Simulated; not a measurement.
Input and command of a calculation (plane waves; scalar-relativistic PAW potentials unless the input names others):

```yaml
crystal:
  lattice:
    - [3.2426484686, 0.0, 0.0]
    - [-1.6213242343, 2.8082159493, 0.0]
    - [0.0, 0.0, 32.0]
  atoms:
    - { symbol: Hf, position: [0.0, 0.0, 0.5] }
    - { symbol: O, position: [0.3333333333, 0.6666666667, 0.5304136562] }
    - { symbol: O, position: [0.6666666667, 0.3333333333, 0.4695863438] }
  periodic: [true, true, false]
basis:
  ecutwfc: 420
kpoints:
  mp_grid: { grid: [9, 9, 1] }
hamiltonian:
  xc: pbe
  dispersion: d3bj
  pseudopotentials: { kind: nc }
scf:
  occupations: { method: gaussian, width: 0.02 }
  max_iter: 75
output:
  forces: true
  eigenvalues: true
  stress: true
magnetization:
  spin_polarized: true
  spin_orbit: true
```

```bash
dft run input.yaml --threads 1 --pin off --max-ram 3072MiB --backend cpu --events-out ev --progress --plain --runs-dir out
```

Problem. What will the program do with this input?

Solution. The program refuses it, because of spin-orbit coupling on scalar files and without noncollinear: true (magnetization: not typed → {"spin_polarized": true, "spin_orbit": true}; hamiltonian.pseudopotentials: not typed → {"kind": "nc"}). Without those keys it is accepted.

Abridged log:
```
Error: 2 input errors — fix all and re-run
  1. inconsistent input (magnetization.spin_orbit, magnetization.noncollinear): true requires noncollinear: true — spin–orbit coupling acts on 2-spinor wavefunctions; set both flags
  2. inconsistent input (magnetization.spin_orbit, hamiltonian.pseudopotentials.kind): true requires a fully-relativistic hamiltonian.pseudopotentials.kind (nc_fr or paw_fr), or kind: all_electron without datasets and paw, which then solves Dirac's equation on LAPW. paw_fr resolves this project's PAW files (source: dft) by j as it reads them
```